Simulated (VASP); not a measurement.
Cr3B4:

```
CELL_PARAMETERS angstrom
3.76428 0.00000 0.00000
0.00000 3.76428 0.00000
0.00000 0.00000 3.76428
ATOMIC_POSITIONS crystal
Cr 0.50000 0.50000 0.00000
Cr 0.00000 0.50000 0.50000
Cr 0.50000 0.00000 0.50000
B 0.50000 0.50000 0.50000
B 0.50000 0.00000 0.00000
B 0.00000 0.50000 0.00000
B 0.00000 0.00000 0.50000
```

The cell was built by a generator and needn't be a form met in nature.

```yaml
Program: VASP 6.6.1
Task: relaxation of cell and atoms
Functional: PBE
Potentials_or_basis: VASP PAW PBE potentials, release 64 (Cr_pv, B)
Cutoff: 520 eV
k_mesh: 5 × 5 × 5
Occupations: gaussian, width 0.15 eV
Spin: collinear spin, ferromagnetic start
Starting_moments: "[3.0, 3.0, 3.0, 0.0, 0.0, 0.0, 0.0] μB"
```

At the start: pressure 95.0 GPa; volume 7.62 Å³/atom.

Q: Where does the relaxation end?

A: Over 5 steps the energy falls by 544.2 meV/atom and the volume is 9.95 Å³/atom (+30.6 %); space group Pm-3m (No. 221, to 0.05 Å); moment 1.57 μB per cell.

The path:
```tsv
step	energy change (eV)	largest force (eV/Å)	pressure (GPa)	volume (Å³)
1	0.0000	0.0000	95.01	53.34
2	3.4557	0.0000	-31.11	96.38
3	-3.6338	0.0000	13.92	65.40
4	-3.7603	0.0000	-6.45	71.91
5	-3.8097	0.0000	-0.43	69.67
```

Final structure:
```cif
data_structure
_symmetry_space_group_name_H-M 'P 1'
_symmetry_Int_Tables_number 1
_cell_length_a 4.1147
_cell_length_b 4.1147
_cell_length_c 4.1147
_cell_angle_alpha 90.000
_cell_angle_beta 90.000
_cell_angle_gamma 90.000
_cell_volume 69.67
loop_
_atom_site_label
_atom_site_type_symbol
_atom_site_fract_x
_atom_site_fract_y
_atom_site_fract_z
_atom_site_occupancy
Cr1 Cr 0.50000 0.50000 0.00000 1
Cr2 Cr 0.00000 0.50000 0.50000 1
Cr3 Cr 0.50000 0.00000 0.50000 1
B1 B 0.50000 0.50000 0.50000 1
B2 B 0.50000 0.00000 0.00000 1
B3 B 0.00000 0.50000 0.00000 1
B4 B 0.00000 0.00000 0.50000 1
```

Caveat: the volume moved by over 15 % at a fixed basis, so the end points are rough.

Time and hardware: the PBE cell relaxation behind this (7 atoms in its input) took 69 s of wall time on 4 MPI ranks of Intel Xeon Platinum 8259CL (Skylake/Cascade Lake). The command was `mpirun -np 4 vasp_std > vasp.out`. The host was shared with other jobs.
